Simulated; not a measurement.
Equation of state of phosphorus, dhcp

Theory: DFT, revPBE, plane waves (420 eV) with PAW, scalar-relativistic. (PAW data from PBE, frozen cores regenerated.)

The cell is scaled uniformly from the relaxed one, with fractional coordinates and shape fixed. Energies are extrapolated to zero smearing, pressures are those at the given smearing. Magnetic state: spin not included.

```
V (Å³/atom)  E − E₀ (meV/atom)  P (GPa)
     13.105               68.3    14.05
     13.701               27.4     8.31
     14.297                5.8     3.62
     14.893                0.0    -0.22
     15.488                7.2    -3.37
     16.084               24.9    -5.94
     16.680               51.4    -8.05
```

Problem. Fit a third-order Birch-Murnaghan equation.

Solution. V₀ = 14.84 Å³/atom, B₀ = 88 GPa, B₀′ = 3.9.

Timing: 7 timed runs behind this (revPBE equation of state; inputs of 4 atoms) needed 2.4 to 4.4 s of wall time each (median 2.8 s), on 2 threads of Arm Neoverse V1. The hosts were shared with other jobs. The program was a development build.
